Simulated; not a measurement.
Computed with DFT PBE, scalar-relativistic, plane waves, PAW. All cells share a 420 eV cutoff and Γ-centred k meshes spaced at most about 0.3 Å⁻¹ (about 0.25 or finer for metals, 2π included). Collinear spin in cells that started with moments and kept them past the coarse steps, no spin elsewhere.

These are static total energies at zero pressure. All come from trial cells, and lower structures may exist.

Question: Order these relaxed structures of Zr3Si by energy, lowest first, with the energy over the lowest of them.
A.

```xyz
4
Lattice="0.0000 3.4143 3.4143 3.4143 0.0000 3.4143 3.4143 3.4143 0.0000" Properties=species:S:1:pos:R:3 pbc="T T T"
Zr    3.4143    3.4143    3.4143
Zr    5.1214    5.1214    5.1214
Zr    1.7071    1.7071    1.7071
Si    0.0000    0.0000    0.0000
```

B.

```xyz
4
Lattice="4.3085 0.0000 0.0000 0.0000 4.3085 0.0000 0.0000 0.0000 4.3085" Properties=species:S:1:pos:R:3 pbc="T T T"
Zr    2.1542    0.0000    2.1542
Zr    2.1542    2.1542    0.0000
Zr    0.0000    2.1542    2.1542
Si    0.0000    0.0000    0.0000
```

C.

```xyz
4
Lattice="4.7674 0.0000 0.0000 -2.3837 4.1287 0.0000 0.0000 0.0000 5.0525" Properties=species:S:1:pos:R:3 pbc="T T T"
Zr    0.0000    0.0000    2.9116
Zr    0.0000    2.7525    0.7157
Zr    2.3837    1.3762    0.7157
Si    0.0000    0.0000    0.3776
```

D.

```xyz
4
Lattice="-2.8233 2.8233 2.8233 2.8233 -2.8233 2.8233 2.8233 2.8233 -2.8233" Properties=species:S:1:pos:R:3 pbc="T T T"
Zr    2.8233    0.0000    0.0000
Zr    0.0000    2.8233    0.0000
Zr    0.0000    0.0000    2.8233
Si    0.0000    0.0000    0.0000
```

Answer: B (0 meV/atom), A (193 meV/atom), C (593 meV/atom), D (818 meV/atom). Forms: B Cu3Au (L1_2) type, Pm-3m, no spin; A BiF3 (D0_3) type, Fm-3m, moments up to 0.3 μB; C P6mm, no spin; D Im-3m, no spin. Counting Zr atoms around Si (those within 1.25 times the shortest such distance or 1.15 times the sum of covalent radii, 1.27 where that leaves under three; a plus sign parts nearer from farther groups): B has Si 12; A has Si 8+6; C has Si 2+6; D has Si 6.

Another magnetic order may lie lower. Cells relaxed within their symmetry can be saddle points. Some types were kept out of the candidates beforehand, so the set may lack a known form.

Run times: 4 of the runs behind this (PBE cell relaxation; inputs of 4 atoms) took 68 s to 3.4 min of wall time each, on one thread of Intel Xeon at 2.5 GHz (Skylake/Cascade Lake). Launch command: `dft run input.yaml --threads 1 --pin off --max-ram 2560MiB --backend cpu --events-out ev --progress --plain --runs-dir out`. The hosts were shared, so the times are rough. The program was a development build.
